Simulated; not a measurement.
**7 guesses for P and where they end**

Theory: DFT PBE, scalar-relativistic, plane waves, PAW. Settings: cutoff 420 eV, Γ-centred meshes spaced at most about 0.3 Å⁻¹, and about 0.25 Å⁻¹ or finer for metals (2π included), Gaussian smearing. No spin polarisation in the final relaxations.

Each guess was relaxed in cell and atoms at zero pressure, within the symmetry of its start. All energies are static (0 K, no zero-point motion). Coordination counts all near atoms (those within 1.25 times the shortest such distance or 1.15 times the sum of covalent radii; a plus sign parts nearer from farther groups; a slash parts the counts of unlike sites).

| guess | made from | start group | V start (Å³/atom) | end group | V end (Å³/atom) | coordination at the end | gap on mesh (eV) | E over the lowest end (meV/atom) |
| --- | --- | --- | --- | --- | --- | --- | --- | --- |
| 1 | 4-connected net of one element | Cc | 12.9 | I4/mmm | 15.2 | P 1+5 | 0 | 27 |
| 2 | 5-, 6-connected net of one element | Pnnm | 10.9 | Imma | 16.0 | P 2+2+2 | 0 | 0 |
| 3 | random cell | P3m1 | 22.4 | P-6m2 | 17.7 | P 1+3/6 | 0 | 435 |
| 4 | 4-, 6-connected net of one element | R-3 | 14.2 | R-3 | 18.5 | P 4/6 | 0 | 181 |
| 5 | 4-connected net of one element | I4_1/amd | 20.5 | I4_1/amd | 49.2 | P 3/4 | 0 | 372 |
| 6 | 4-connected net of one element | Pmma | 16.4 | Pm-3m (simple cubic) | 14.6 | P 6 | 0 | 38 |
| 7 | 4-connected net of one element | P6_3/mmc | 21.0 | ? | ? | ? | ? | ? |

Guess 7 as it starts:

```yaml
crystal:
  lattice:
    - [6.34529, 0.00000, 0.00000]
    - [-3.17265, 5.49519, 0.00000]
    - [0.00000, 0.00000, 3.61969]
  atoms:
    - { symbol: P, position: [0.88326, 0.44163, 0.25000] }
    - { symbol: P, position: [0.44163, 0.88326, 0.75000] }
    - { symbol: P, position: [0.44163, 0.55837, 0.75000] }
    - { symbol: P, position: [0.11674, 0.55837, 0.75000] }
    - { symbol: P, position: [0.55837, 0.44163, 0.25000] }
    - { symbol: P, position: [0.55837, 0.11674, 0.25000] }
```

Q: Fill in the missing row: what does this guess relax into, and where does it rank?

A: It ends in space group P6_3/mmc (No. 194), with a = 5.282 Å, c = 5.099 Å, 20.5 Å³/atom and no gap. It lies 132 meV/atom over the lowest end, above guess 6 and below guess 4. Counting all near atoms, this end has P 2+2 and the lowest (guess 2) has P 2+2+2.

```cif
data_structure
_symmetry_space_group_name_H-M 'P6_3/mmc'
_symmetry_Int_Tables_number 194
_cell_length_a 5.2824
_cell_length_b 5.2824
_cell_length_c 5.0988
_cell_angle_alpha 90.000
_cell_angle_beta 90.000
_cell_angle_gamma 120.000
_cell_volume 123.21
loop_
_atom_site_label
_atom_site_type_symbol
_atom_site_symmetry_multiplicity
_atom_site_Wyckoff_symbol
_atom_site_fract_x
_atom_site_fract_y
_atom_site_fract_z
_atom_site_occupancy
P1 P 6 h 0.94696 0.47348 0.25000 1
```

For metals, differences of a few meV/atom aren't resolved. No dispersion correction is applied, so the spacing and binding between layers, chains or molecules are poorly described (I4_1/amd), and this can change margins and order among such cells. Cells relaxed within their symmetry can be saddle points; a later kick test found a lower structure for P Imma and P I4/mmm. The part of the Crystallography Open Database at hand lists P in space groups No. 2, 13, 64, 123; no cell shown has one of them. Some structure types and database cells were kept out of the candidates from the start, so a known form may be missing.

Run times: 7 of the runs behind this (PBE cell relaxation) took 11 s to 5.5 min of wall time each (median 1.8 min), on one thread of Arm Neoverse V1 or Arm Neoverse V2. Launch command: `dft run input.yaml --threads 1 --pin off --max-ram 2560MiB --backend cpu --events-out ev --progress --plain --runs-dir out`. The hosts were shared, so the times are rough. The program was a development build.
